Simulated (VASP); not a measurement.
Crystal: AlBSb2.

```
CELL_PARAMETERS angstrom
2.03518 1.17501 6.75557
-2.03518 1.17501 6.75557
0.00000 -2.35002 6.75557
ATOMIC_POSITIONS crystal
B 0.99852 0.99852 0.99852
Al 0.49931 0.49931 0.49931
Sb 0.36688 0.36688 0.36688
Sb 0.88528 0.88528 0.88528
```

The cell was built by a generator and needn't be a form met in nature.

The cell isn't the ideal one: biaxial_xy strain +1.0%.

Base run:

- Program: VASP 6.6.1
- Functional: PBE
- Potentials or basis: VASP PAW PBE potentials, release 64 (B, Al, Sb)
- Cutoff: 520 eV
- k mesh: 8 × 8 × 8
- Occupations: fermi-dirac, width 0.02 eV
- Spin: no spin polarisation

Its results: band gap on the k mesh none (metal or under the smearing width); pressure 0.2 GPa; largest force 0.118 eV/Å.

Question: The run is repeated on the same cell with these changes: functional from PBE to r2SCAN. What comes out?

Answer: Band gap on the k mesh none (metal or under the smearing width); pressure -1.0 GPa; largest force 0.029 eV/Å.

Caveats: the PAW data sets were made with another functional, which shifts forces and pressure a little (some runs).

Not every run made on this cell is shown here.

Wall-clock times with 4 atoms in the input: PBE single point, 4.1 min; r2SCAN single point, 12 min. They ran on one MPI rank of Intel Xeon Platinum 8488C (Sapphire Rapids). Launch command: `mpirun -np 1 vasp_std > vasp.out`. The times give a sense of scale, and aren't a controlled comparison. The hosts were shared, so the times are rough.
